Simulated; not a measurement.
The calculation used an electronic-structure code, DFT PBE, scalar-relativistic, plane waves, PAW. All cells share a 420 eV cutoff and Γ-centred k meshes spaced at most about 0.3 Å⁻¹ (about 0.25 or finer for metals, 2π included). No spin polarisation.

All energies are static (0 K, no zero-point motion).

Compare these two cells of Li7Sb, each relaxed at this level.

A.

```yaml
crystal:
  lattice:
    - [6.04659, 0.00000, 0.00000]
    - [-3.02329, 5.23650, 0.00000]
    - [0.00000, 0.00000, 4.74614]
  atoms:
    - { symbol: Li, position: [0.00523, 0.50262, 0.00000] }
    - { symbol: Li, position: [0.49739, 0.99477, 0.00000] }
    - { symbol: Li, position: [0.49739, 0.50262, 0.00000] }
    - { symbol: Li, position: [0.15946, 0.84054, 0.50000] }
    - { symbol: Li, position: [0.15946, 0.31891, 0.50000] }
    - { symbol: Li, position: [0.68109, 0.84054, 0.50000] }
    - { symbol: Li, position: [0.66667, 0.33333, 0.50000] }
    - { symbol: Sb, position: [0.00000, 0.00000, 0.00000] }
```

B.

```yaml
crystal:
  lattice:
    - [2.51038, 1.44937, 6.92137]
    - [-2.51038, 1.44937, 6.92137]
    - [0.00000, -2.89874, 6.92137]
  atoms:
    - { symbol: Li, position: [0.00000, 0.00000, 0.50000] }
    - { symbol: Li, position: [0.50000, 0.00000, 0.00000] }
    - { symbol: Li, position: [0.00000, 0.50000, 0.00000] }
    - { symbol: Li, position: [0.70871, 0.70871, 0.70871] }
    - { symbol: Li, position: [0.29130, 0.29130, 0.29130] }
    - { symbol: Li, position: [0.42121, 0.42121, 0.42121] }
    - { symbol: Li, position: [0.57879, 0.57879, 0.57879] }
    - { symbol: Sb, position: [0.00000, 0.00000, 0.00000] }
```

**Question.** Which is lower in energy, and by how much?

**Answer.** A is lower, by 130 meV/atom. A has space group P-6m2 (No. 187), 18.8 Å³/atom and no gap on its mesh; B has space group R-3m (No. 166), 18.9 Å³/atom and no gap. Counting Li atoms around Sb (those within 1.25 times the shortest such distance or 1.15 times the sum of covalent radii; a plus sign parts nearer from farther groups), A has Sb 12 and B has Sb 6+6+6. In A, Li on a site of symmetry mm2 is surrounded by 10 Li at 2.96–3.07 Å and 2 Sb at 3.02 Å; around Li on a second site of symmetry mm2 lie 10 Li at 2.89–3.15 Å and 2 Sb at 2.90 Å; Sb is surrounded by 12 Li at 2.90–3.02 Å; 1 more site not described. In B, Li on a site of symmetry 2/m has 4 Li at 2.51 Å and 6 Li at 2.97–3.00 Å; around Li on a site of symmetry 3m lie 1 Li at 2.70 Å, 6 Li at 2.97–3.05 Å, 3 Sb at 3.03 Å and 3 Li at 3.38 Å; around Sb lie 6 Li at 3.03 Å, 6 Li at 3.43 Å and 6 Li at 3.75 Å; 1 more site not described. Both come from invented guesses.

Spin–orbit coupling, which can matter for Sb, is left out. Cells relaxed within their symmetry can be saddle points.
